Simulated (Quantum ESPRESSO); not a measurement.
# CdS, zinc blende or diamond type, strained in the (001) plane: a series in biaxial strain in the plane, part 2 of 6

Aim: how the results for CdS, zinc blende or diamond type, strained in the (001) plane change with biaxial strain in the plane.

Quantum ESPRESSO 7.5; plane-wave DFT, PBE, GBRV ultrasoft pseudopotentials.

So far. Step 2 (Relaxing cell and ions of the reference):  The last row is no step: it is a fresh SCF in the final cell with a new plane-wave basis, +2 meV from the row before.

## 3. Variable-cell relaxation, -4 %

What the set-up leaves free in this member is relaxed.

File m0.relax.in:

```
&control
  prefix = 'm0.relax'
  outdir = './out'
  pseudo_dir = './pseudo'
  nstep = 40
  forc_conv_thr = 0.001
  calculation = 'vc-relax'
/
&system
  ibrav = 0
  nat = 4
  ntyp = 2
  ecutwfc = 50
  ecutrho = 250
  occupations = 'fixed'
/
&electrons
  conv_thr = 1e-10
  mixing_beta = 0.6
  electron_maxstep = 120
/
&ions
/
&cell
  cell_dofree = 'z'
  press_conv_thr = 0.3
/
ATOMIC_SPECIES
  Cd  112.4140  cd_pbe_v1.uspp.F.UPF
  S   32.0600  s_pbe_v1.4.uspp.F.UPF
CELL_PARAMETERS angstrom
  4.02030126144000 0.00000000000000 0.00000000000000
  0.00000000000000 4.02030126144000 0.00000000000000
  0.00000000000000 0.00000000000000 5.92164832000000
ATOMIC_POSITIONS crystal
  Cd  0.000000000000 0.000000000000 0.000000000000
  S   0.500000000000 0.000000000000 0.249999996600
  Cd  0.500000000000 0.500000000000 0.500000000000
  S   0.000000000000 0.500000000000 0.750000003400
K_POINTS automatic
  6 6 6 0 0 0
```

Started as:

```
$ OMP_NUM_THREADS=1 mpirun -n 4 pw.x -nk 4 -in m0.relax.in > m0.relax.out
```

The program printed:

```text
[banner, memory and clock lines left out]
Program PWSCF v.7.5 starts
[citation notice left out]

[...]
Message from routine setup:
[...]
bravais-lattice index     =            0
     lattice parameter (alat)  =       7.5973  a.u.
     unit-cell volume          =     645.8868 (a.u.)^3
     number of atoms/cell      =            4
     number of atomic types    =            2
     number of electrons       =        36.00
     number of Kohn-Sham states=           18
     kinetic-energy cutoff     =      50.0000  Ry
     charge density cutoff     =     250.0000  Ry
     scf convergence threshold =      1.0E-10
     mixing beta               =       0.6000
     number of iterations used =            8  plain     mixing
     energy convergence thresh.=      1.0E-04
     force convergence thresh. =      1.0E-03
     press convergence thresh. =      3.0E-01
     Exchange-correlation=  SLA  PW   PBX  PBC
                           (   1   4   3   4   0   0   0)
     nstep                     =           40

[...]
PseudoPot. # 1 for Cd read from file:
     ./pseudo/cd_pbe_v1.uspp.F.UPF
     Pseudo is Ultrasoft + core correction, Zval = 12.0
     Generated by new atomic code, or converted to UPF format
     Using radial grid of  889 points,  6 beta functions with:
                l(1) =   0
                l(2) =   0
                l(3) =   1
                l(4) =   1
                l(5) =   2
                l(6) =   2
     Q(r) pseudized with  6 coefficients,  rinner =    1.000   1.000   1.000
                                                       1.000   1.000

     PseudoPot. # 2 for S  read from file:
     ./pseudo/s_pbe_v1.4.uspp.F.UPF
     Pseudo is Ultrasoft + core correction, Zval =  6.0
     Generated by new atomic code, or converted to UPF format
     Using radial grid of  907 points,  6 beta functions with:
                l(1) =   0
                l(2) =   0
                l(3) =   1
                l(4) =   1
                l(5) =   2
                l(6) =   2
     Q(r) pseudized with  8 coefficients,  rinner =    1.300   1.300   1.300
                                                       1.300   1.300

     atomic species   valence    mass     pseudopotential
     Cd               12.00   112.41400     Cd( 1.00)
     S                 6.00    32.06000     S ( 1.00)

      8 Sym. Ops. (no inversion) found

[...]
number of k points=    40
[...]
Dense  grid:    43081 G-vectors     FFT dimensions: (  40,  40,  60)

     Smooth grid:    30847 G-vectors     FFT dimensions: (  36,  36,  54)

     Check: negative core charge=   -0.000001

     Initial potential from superposition of free atoms

     starting charge      34.9998, renormalised to      36.0000

     negative rho (up, down):  4.316E-02 0.000E+00
     Starting wfcs are   26 randomized atomic wfcs

     per-process dynamical memory:    66.0 Mb

     Self-consistent Calculation

     iteration #  1     ecut=    50.00 Ry     beta= 0.60
     Davidson diagonalization with overlap
     ethr =  1.00E-02,  avg # of iterations =  1.6

     Threshold (ethr) on eigenvalues was too large:
     Diagonalizing with lowered threshold

     Davidson diagonalization with overlap
     ethr =  5.90E-04,  avg # of iterations =  2.0

     negative rho (up, down):  4.211E-02 0.000E+00

     total energy              =    -277.73382647 Ry
     estimated scf accuracy    <       0.22594664 Ry

     iteration #  2     ecut=    50.00 Ry     beta= 0.60
[...]
negative rho (up, down):  4.320E-02 0.000E+00

[...]
total energy              =    -277.81576173 Ry
     estimated scf accuracy    <       0.05342327 Ry

     iteration #  3     ecut=    50.00 Ry     beta= 0.60
[...]
negative rho (up, down):  4.385E-02 0.000E+00

[...]
total energy              =    -277.82221004 Ry
     estimated scf accuracy    <       0.00264938 Ry

     iteration #  4     ecut=    50.00 Ry     beta= 0.60
[...]
negative rho (up, down):  4.387E-02 0.000E+00

[...]
total energy              =    -277.82386613 Ry
     estimated scf accuracy    <       0.00235887 Ry

     iteration #  5     ecut=    50.00 Ry     beta= 0.60
[...]
negative rho (up, down):  4.392E-02 0.000E+00

[...]
total energy              =    -277.82351152 Ry
     estimated scf accuracy    <       0.00085476 Ry

     iteration #  6     ecut=    50.00 Ry     beta= 0.60
[...]
negative rho (up, down):  4.398E-02 0.000E+00

[...]
total energy              =    -277.82373680 Ry
     estimated scf accuracy    <       0.00000119 Ry

[...]
iteration # 11     ecut=    50.00 Ry     beta= 0.60
[...]
negative rho (up, down):  4.403E-02 0.000E+00

[...]
total energy              =    -277.82375915 Ry
     estimated scf accuracy    <          9.8E-10 Ry

     iteration # 12     ecut=    50.00 Ry     beta= 0.60
[...]
negative rho (up, down):  4.403E-02 0.000E+00

[...]
total energy              =    -277.82375915 Ry
     estimated scf accuracy    <          5.1E-09 Ry

     iteration # 13     ecut=    50.00 Ry     beta= 0.60
[...]
negative rho (up, down):  4.403E-02 0.000E+00

[...]
total energy              =    -277.82375915 Ry
     estimated scf accuracy    <          1.5E-10 Ry

     iteration # 14     ecut=    50.00 Ry     beta= 0.60
[...]
negative rho (up, down):  4.403E-02 0.000E+00

[...]
End of self-consistent calculation

          k = 0.0000 0.0000 0.0000 (  3881 PWs)   bands (ev):

    -6.5172  -5.9176  -1.7708  -1.7428  -1.7428  -1.5159  -1.3641  -1.3641
    -1.2318  -1.2119  -1.1285  -0.8077   1.8037   4.1887   4.1887   6.0112
     6.1496   6.1496

          k = 0.0000 0.0000 0.1132 (  3853 PWs)   bands (ev):

    -6.4774  -5.9574  -1.7522  -1.7211  -1.7211  -1.5103  -1.3940  -1.3940
    -1.2410  -1.2062  -1.1341  -0.9364   2.0838   4.3023   4.3023   5.4325
     5.9878   5.9878

[...]
highest occupied level (ev):     6.1496

!    total energy              =    -277.82375915 Ry
     estimated scf accuracy    <          6.1E-11 Ry

     The total energy is the sum of the following terms:
     one-electron contribution =     -73.41855990 Ry
     hartree contribution      =      64.21297617 Ry
     xc contribution           =     -95.82289587 Ry
     ewald contribution        =    -172.79527956 Ry

     convergence has been achieved in  14 iterations

     negative rho (up, down):  4.403E-02 0.000E+00

     Forces acting on atoms (cartesian axes, Ry/au):

     atom    1 type  1   force =     0.00000000    0.00000000    0.00000000
     atom    2 type  2   force =     0.00000000    0.00000000   -0.00000002
     atom    3 type  1   force =     0.00000000    0.00000000    0.00000000
     atom    4 type  2   force =     0.00000000    0.00000000    0.00000002

     Total force =     0.000000     Total SCF correction =     0.000001
     SCF correction compared to forces is large: reduce conv_thr to get better values

     Computing stress (Cartesian axis) and pressure

     negative rho (up, down):  4.403E-02 0.000E+00
          total   stress  (Ry/bohr**3)                   (kbar)     P=       53.64
   0.00037905   0.00000000   0.00000000           55.76        0.00        0.00
   0.00000000   0.00037905   0.00000000            0.00       55.76        0.00
   0.00000000   0.00000000   0.00033581            0.00        0.00       49.40

     BFGS Geometry Optimization
     Energy error            =      1.8E-03 Ry
     Gradient error          =      2.1E-08 Ry/Bohr
     Cell gradient error     =      4.9E+01 kbar

     number of scf cycles    =   1
     number of bfgs steps    =   0

     enthalpy           new  =    -277.8237591512 Ry

     new trust radius        =       0.0426717048 bohr
     new conv_thr            =            1.0E-10 Ry

     new unit-cell volume =    651.30916 a.u.^3 (    96.51406 Ang^3 )
     density =      4.97139 g/cm^3

CELL_PARAMETERS (angstrom)
   4.020301261   0.000000000   0.000000000
   0.000000000   4.020301261   0.000000000
   0.000000000   0.000000000   5.971361827

ATOMIC_POSITIONS (crystal)
Cd               0.0000000000        0.0000000000        0.0000000000
S                0.5000000000        0.0000000000        0.2499999948
Cd               0.5000000000        0.5000000000        0.5000000000
S                0.0000000000        0.5000000000        0.7500000052

[...]
NEW-OLD atomic charge density approx. for the potential
     New effective cutoffs (rho, wfc):  249.96   49.99

     Check: negative core charge=   -0.000001

     negative rho (up, down):  4.381E-02 0.000E+00

     per-process dynamical memory:    93.2 Mb

[...]
!    total energy              =    -277.82544310 Ry
[...]
Total force =     0.000000     Total SCF correction =     0.000000
[...]
number of bfgs steps    =   1
[...]
WARNING: bfgs curvature condition failed, Theta= 0.941
     new trust radius        =       0.0637405586 bohr
[...]
!    total energy              =    -277.82746206 Ry
[...]
Total force =     0.000000     Total SCF correction =     0.000000
[...]
number of bfgs steps    =   2
[...]
new trust radius        =       0.0950193785 bohr
[...]
!    total energy              =    -277.82937693 Ry
[...]
Total force =     0.000000     Total SCF correction =     0.000000
[...]
number of bfgs steps    =   3
[...]
new trust radius        =       0.0897701740 bohr
[...]
!    total energy              =    -277.82999098 Ry
[...]
Total force =     0.000000     Total SCF correction =     0.000000
[...]
number of bfgs steps    =   4
[...]
new trust radius        =       0.0025619398 bohr
[...]
!    total energy              =    -277.82999147 Ry
[...]
Total force =     0.000000     Total SCF correction =     0.000000
[...]
Self-consistent Calculation

     iteration #  1     ecut=    50.00 Ry     beta= 0.60
     Davidson diagonalization with overlap
     ethr =  1.00E-06,  avg # of iterations = 11.8

     negative rho (up, down):  4.046E-02 0.000E+00

     total energy              =    -277.73784138 Ry
     estimated scf accuracy    <       0.23424350 Ry

[...]
iteration # 16     ecut=    50.00 Ry     beta= 0.60
[...]
negative rho (up, down):  4.210E-02 0.000E+00

[...]
End of self-consistent calculation

          k = 0.0000 0.0000 0.0000 (  4059 PWs)   bands (ev):

    -6.8850  -6.3749  -2.3151  -2.2482  -2.2482  -2.0365  -1.9437  -1.9437
    -1.8465  -1.8142  -1.7590  -1.5427   1.1197   3.8127   3.8127   5.1190
     5.4665   5.4665

          k = 0.0000 0.0000 0.1069 (  4063 PWs)   bands (ev):

    -6.8517  -6.4096  -2.2957  -2.2301  -2.2301  -2.0320  -1.9669  -1.9669
    -1.8546  -1.8105  -1.7627  -1.6414   1.3635   3.9078   3.9078   4.5608
     5.3307   5.3307

[...]
-6.4649  -6.4649  -2.1589  -2.1589  -2.0973  -2.0973  -1.8
```

Elapsed: 3.8 min, on 4 MPI ranks of Intel Xeon Platinum 8259CL at 2.50GHz (Skylake/Cascade Lake), shared host; peak memory 0.51 GiB.

The steps of the relaxation:

```tsv
step	energy less that of the first step (eV)	largest force (eV/Å)	volume (Å³)
1	0.0000	0.0000	95.71
2	-0.0229	0.0000	96.51
3	-0.0504	0.0000	97.72
4	-0.0764	0.0000	99.53
5	-0.0848	0.0000	101.25
6	-0.0848	0.0000	101.30
7	-0.0934	0.0000	101.30
```

```tsv
conventional cell, symmetrised	before	after	change
a (Å)	4.020	4.020	-0.0 %
b (Å)	4.020	4.020	-0.0 %
c (Å)	5.922	6.268	+5.8 %
volume (Å³/atom)	23.93	25.33	+5.8 %
```

Final coordinates:

```xyz
4
Lattice="4.0203 0.0000 0.0000 0.0000 4.0203 0.0000 0.0000 0.0000 6.2675" Properties=species:S:1:pos:R:3 pbc="T T T"
Cd    0.0000    0.0000    0.0000
S     2.0102    0.0000    1.5669
Cd    2.0102    2.0102    3.1338
S     0.0000    2.0102    4.7006
```

 The last row is no step: it is a fresh SCF in the final cell with a new plane-wave basis, -9 meV from the row before.

Read from the output:

* free energy: -3780.0782 eV
* valence top, on the run's zero: 5.466 eV

## 4. SCF with pw.x, -4 %

The self-consistent run of this member.

File m0.scf.in:

```
&control
  prefix = 'm0.scf'
  outdir = './out'
  pseudo_dir = './pseudo'
  calculation = 'scf'
  tprnfor = .true.
/
&system
  ibrav = 0
  nat = 4
  ntyp = 2
  ecutwfc = 40
  ecutrho = 200
  occupations = 'fixed'
  nbnd = 22
/
&electrons
  conv_thr = 1e-09
  mixing_beta = 0.6
  electron_maxstep = 120
/
ATOMIC_SPECIES
  Cd  112.4140  cd_pbe_v1.uspp.F.UPF
  S   32.0600  s_pbe_v1.4.uspp.F.UPF
CELL_PARAMETERS angstrom
  4.02030126100000 0.00000000000000 0.00000000000000
  0.00000000000000 4.02030126100000 0.00000000000000
  0.00000000000000 0.00000000000000 6.26750655200000
ATOMIC_POSITIONS crystal
  Cd  0.000000000000 0.000000000000 0.000000000000
  S   0.500000000000 0.000000000000 0.250000000800
  Cd  0.500000000000 0.500000000000 0.500000000000
  S   0.000000000000 0.500000000000 0.749999999200
K_POINTS automatic
  6 6 6 0 0 0
```

Started as:

```
$ OMP_NUM_THREADS=1 mpirun -n 4 pw.x -nk 4 -in m0.scf.in > m0.scf.out
```

The program printed:

```text
[banner, memory and clock lines left out]
Program PWSCF v.7.5 starts
[citation notice left out]

[...]
Message from routine setup:
[...]
bravais-lattice index     =            0
     lattice parameter (alat)  =       7.5973  a.u.
     unit-cell volume          =     683.6103 (a.u.)^3
     number of atoms/cell      =            4
     number of atomic types    =            2
     number of electrons       =        36.00
     number of Kohn-Sham states=           22
     kinetic-energy cutoff     =      40.0000  Ry
     charge density cutoff     =     200.0000  Ry
     scf convergence threshold =      1.0E-09
     mixing beta               =       0.6000
     number of iterations used =            8  plain     mixing
     Exchange-correlation=  SLA  PW   PBX  PBC
                           (   1   4   3   4   0   0   0)

[...]
PseudoPot. # 1 for Cd read from file:
     ./pseudo/cd_pbe_v1.uspp.F.UPF
     Pseudo is Ultrasoft + core correction, Zval = 12.0
     Generated by new atomic code, or converted to UPF format
     Using radial grid of  889 points,  6 beta functions with:
                l(1) =   0
                l(2) =   0
                l(3) =   1
                l(4) =   1
                l(5) =   2
                l(6) =   2
     Q(r) pseudized with  6 coefficients,  rinner =    1.000   1.000   1.000
                                                       1.000   1.000

     PseudoPot. # 2 for S  read from file:
     ./pseudo/s_pbe_v1.4.uspp.F.UPF
     Pseudo is Ultrasoft + core correction, Zval =  6.0
     Generated by new atomic code, or converted to UPF format
     Using radial grid of  907 points,  6 beta functions with:
                l(1) =   0
                l(2) =   0
                l(3) =   1
                l(4) =   1
                l(5) =   2
                l(6) =   2
     Q(r) pseudized with  8 coefficients,  rinner =    1.300   1.300   1.300
                                                       1.300   1.300

     atomic species   valence    mass     pseudopotential
     Cd               12.00   112.41400     Cd( 1.00)
     S                 6.00    32.06000     S ( 1.00)

      8 Sym. Ops. (no inversion) found

[...]
number of k points=    40
[...]
Dense  grid:    32633 G-vectors     FFT dimensions: (  36,  36,  54)

     Smooth grid:    23395 G-vectors     FFT dimensions: (  32,  32,  48)

     Check: negative core charge=   -0.000002

     Initial potential from superposition of free atoms

     starting charge      34.9998, renormalised to      36.0000

     negative rho (up, down):  4.152E-02 0.000E+00
     Starting wfcs are   26 randomized atomic wfcs

     per-process dynamical memory:    49.4 Mb

     Self-consistent Calculation

     iteration #  1     ecut=    40.00 Ry     beta= 0.60
     Davidson diagonalization with overlap
     ethr =  1.00E-02,  avg # of iterations =  3.0

     Threshold (ethr) on eigenvalues was too large:
     Diagonalizing with lowered threshold

     Davidson diagonalization with overlap
     ethr =  6.07E-04,  avg # of iterations =  2.0

     negative rho (up, down):  4.017E-02 0.000E+00

     total energy              =    -277.74222679 Ry
     estimated scf accuracy    <       0.22308491 Ry

     iteration #  2     ecut=    40.00 Ry     beta= 0.60
[...]
negative rho (up, down):  4.098E-02 0.000E+00

[...]
total energy              =    -277.81791404 Ry
     estimated scf accuracy    <       0.06128848 Ry

     iteration #  3     ecut=    40.00 Ry     beta= 0.60
[...]
negative rho (up, down):  4.131E-02 0.000E+00

[...]
total energy              =    -277.82828510 Ry
     estimated scf accuracy    <       0.00169375 Ry

     iteration #  4     ecut=    40.00 Ry     beta= 0.60
[...]
negative rho (up, down):  4.131E-02 0.000E+00

[...]
total energy              =    -277.82871529 Ry
     estimated scf accuracy    <       0.00026882 Ry

     iteration #  5     ecut=    40.00 Ry     beta= 0.60
[...]
negative rho (up, down):  4.137E-02 0.000E+00

[...]
total energy              =    -277.82879992 Ry
     estimated scf accuracy    <       0.00002483 Ry

     iteration #  6     ecut=    40.00 Ry     beta= 0.60
[...]
negative rho (up, down):  4.139E-02 0.000E+00

[...]
total energy              =    -277.82881399 Ry
     estimated scf accuracy    <       0.00001152 Ry

     iteration #  7     ecut=    40.00 Ry     beta= 0.60
[...]
negative rho (up, down):  4.139E-02 0.000E+00

[...]
total energy              =    -277.82881798 Ry
     estimated scf accuracy    <       0.00000016 Ry

     iteration #  8     ecut=    40.00 Ry     beta= 0.60
[...]
negative rho (up, down):  4.139E-02 0.000E+00

[...]
total energy              =    -277.82881843 Ry
     estimated scf accuracy    <       0.00000018 Ry

     iteration #  9     ecut=    40.00 Ry     beta= 0.60
[...]
negative rho (up, down):  4.139E-02 0.000E+00

[...]
total energy              =    -277.82881836 Ry
     estimated scf accuracy    <       0.00000010 Ry

     iteration # 10     ecut=    40.00 Ry     beta= 0.60
[...]
negative rho (up, down):  4.139E-02 0.000E+00

[...]
total energy              =    -277.82881840 Ry
     estimated scf accuracy    <       0.00000004 Ry

     iteration # 11     ecut=    40.00 Ry     beta= 0.60
[...]
negative rho (up, down):  4.139E-02 0.000E+00

[...]
End of self-consistent calculation

          k = 0.0000 0.0000 0.0000 (  2919 PWs)   bands (ev):

    -6.8848  -6.3747  -2.3150  -2.2481  -2.2481  -2.0357  -1.9432  -1.9432
    -1.8461  -1.8136  -1.7581  -1.5421   1.1197   3.8128   3.8128   5.1190
     5.4666   5.4666   6.4012   9.2189  10.1866  11.9256

          k = 0.0000 0.0000 0.1069 (  2912 PWs)   bands (ev):

    -6.8515  -6.4094  -2.2956  -2.2300  -2.2300  -2.0314  -1.9664  -1.9664
    -1.8540  -1.8100  -1.7618  -1.6407   1.3636   3.9080   3.9080   4.5609
     5.3309   5.3309   6.9852   9.2579  10.1824  11.6427

[...]
highest occupied, lowest unoccupied level (ev):     5.4666    6.4012

!    total energy              =    -277.82881840 Ry
     estimated scf accuracy    <          7.0E-10 Ry

     The total energy is the sum of the following terms:
     one-electron contribution =     -78.17738683 Ry
     hartree contribution      =      65.78029171 Ry
     xc contribution           =     -95.71577415 Ry
     ewald contribution        =    -169.71594913 Ry

     convergence has been achieved in  11 iterations

     negative rho (up, down):  4.139E-02 0.000E+00

     Forces acting on atoms (cartesian axes, Ry/au):

     atom    1 type  1   force =     0.00000000    0.00000000    0.00000000
     atom    2 type  2   force =     0.00000000    0.00000000   -0.00000026
     atom    3 type  1   force =     0.00000000    0.00000000    0.00000000
     atom    4 type  2   force =     0.00000000    0.00000000    0.00000026

     Total force =     0.000000     Total SCF correction =     0.000002
     SCF correction compared to forces is large: reduce conv_thr to get better values

[...]
```

It took 24 s on 4 MPI ranks; peak memory 0.4 GiB.

This step gave:

| Item | Value |
| --- | --- |
| free energy | -3780.0536 eV |
| valence top, on the run's zero | 5.467 eV |
| conduction bottom, on the run's zero | 6.401 eV |
| gap by band count | 0.9346 eV |

(Part 2 of 6 ends here.)

[Logs are printed without paths, hosts, clocks, repeated set-up lines and the standing remarks that a program may print on its own settings, such as how far it seeks lower states.]

[Hosts, paths, dates, database ids (printed as entryN), source tags and the programs' standing remarks are cut or masked in the printed files.]

[Maps of the electrostatic potential energy from the unnamed code leave out the sawtooth potential of an applied field or a dipole correction, so their vacuum need not be flat; planar profiles and work functions include it.]
